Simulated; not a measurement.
The elements of this relaxed trial crystal are hidden behind letters.

```
lattice vectors (Å)
   0.0000    3.2240    3.2240
   3.2240    0.0000    3.2240
   3.2240    3.2240    0.0000
fractional positions
X 0.0000 0.0000 0.0000
Z 0.5000 0.5000 0.0000
Z 0.5000 0.0000 0.5000
Z 0.0000 0.0000 0.5000
Z 0.0000 0.5000 0.0000
Z 0.0000 0.5000 0.5000
Z 0.5000 0.0000 0.0000
```

Theory: DFT PBE, scalar-relativistic, plane waves, PAW. Settings of the last relaxation (7-atom cell): 420 eV, 10×10×10 k points, Gaussian smearing of 0.10 eV, collinear spin.

```
Space group                                 : Fm-3m (No. 225)
Conventional cell                           : a = 6.448 Å
Volume per atom                             : 9.57 Å³
Density                                     : 5.20 g/cm³
Formation energy                            : −0.89 eV/atom
Gap on the 10×10×10 mesh of the 7-atom cell : 0 eV (a metal)
Net moment per atom                         : 0.00 μB
```

Energies are uncorrected and count from the elements' standard states at the same level.

**Question.** X is a d-block element of period 5 and Z is a p-block element of period 2. Which elements are they?

**Answer.** X = Mo, Z = F, so the formula is MoF6. Density times volume gives a mean mass of 5.20 × 9.57/1.6605 = 30.0 u per atom, and this set has 30.0 u. Among the elements that the hints allow, noble gases aside, only these give it. Mo is surrounded by 12 F at 2.28 Å; around F lie 2 Mo at 2.28 Å and 8 F at 2.28 Å.

The magnetic state reached may not be the lowest. Symmetry constrained the relaxation, so the result can be a saddle point.

Wall time of the runs with 7 atoms in the input, where recorded: PBE single point, 7.9 s; PBE cell relaxation (3 runs), 15 to 60 s each. They ran on one thread of Arm Neoverse V1. Launch command: `dft run input.yaml --threads 1 --pin off --max-ram 2048MiB --backend cpu --events-out ev --progress --plain --runs-dir out`. Each time covers all that its run computed. The hosts were shared with other jobs. The program was a development build.
